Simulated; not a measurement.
Strain and the gap of CdI2 (CdCl2 type)

CdI2, CdCl2 type, relaxed with r2SCAN+rVV10. It is trigonal, R-3m (No. 166); conventional cell a = 4.251 Å, c = 20.679 Å, 35.95 Å³ an atom. Cd is surrounded by 6 I at 2.99 Å; I is surrounded by 3 Cd at 2.99 Å.

The axes x, y and z are those of this cell:
```yaml
crystal:
  lattice:
    - [2.12527, 1.22703, 6.89297]
    - [-2.12527, 1.22703, 6.89297]
    - [0.00000, -2.45405, 6.89297]
  atoms:
    - { symbol: Cd, position: [0.00000, 0.00000, 0.00000] }
    - { symbol: I, position: [0.25034, 0.25034, 0.25034] }
    - { symbol: I, position: [0.74966, 0.74966, 0.74966] }
```

Unstrained: The PBE gap is indirect, 2.074 eV (Γ–S₀ (0.50 of the way from Γ) to F), below the direct gap of 2.185 eV at F. With r2SCAN the valence top lies at k = (-0.005, 0.156, -0.161) and the conduction bottom at F, 2.500 eV higher; the smallest vertical gap, at F, is 2.617 eV. Meshes: PBE 8×8×8, r2SCAN 8×8×8. Strains are changes of length per length. After each strain the atoms were relaxed again with r2SCAN+rVV10 within the symmetry that the strain leaves, so tilts or polar shifts that break it weren't tested; points keep the names that they have in the unstrained zone. Values at 0 K without nuclear motion; spin polarisation is off, and the phase may be a hypothetical one.

Changes of the least gap in eV (an overlap counts as a negative gap):
```csv
strain,volume change (%),space group,PBE,r2SCAN
"biaxial -4.63 % in x and y, z held",-9.0,R-3m,–,-0.376
```

Biaxial -4.63 % in x and y, z held. r2SCAN: the gap goes from 2.500 to 2.124 eV (-0.376 eV); the edges go from (-0.005, 0.156, -0.161) → F to T → F.

Spin-orbit coupling is left out, which matters wherever the heavy atoms make up the band edges.

Where an edge lies off the special points, it is a point of the mesh or the k point where a search put PBE's edge or least direct gap, reused for the other functionals, whose own edges may lie a little apart.

Coordinates of k points refer to the reciprocal vectors of the primitive cell of the runs.

Cost: 6 timed runs behind this (inputs of 3 atoms) took 9.3 s to 2.4 min of wall time each (median 16 s), on 2 to 4 threads of Arm Neoverse V1 or Intel Xeon at 2.7 GHz. Of these: PBE band structure, 11 s on 2 threads; r2SCAN single point (2 runs), 9.3 to 15 s each on 2 to 4 threads; r2SCAN+rVV10 relaxation, 73 s on 2 threads. Launch command of the longest: `dft run input.yaml --threads 2 --pin off --max-ram 2211MiB --backend cpu --events-out ev --progress --plain --runs-dir out`. The times give a sense of scale, and aren't a controlled comparison. The hosts were shared, and the program was a development build.
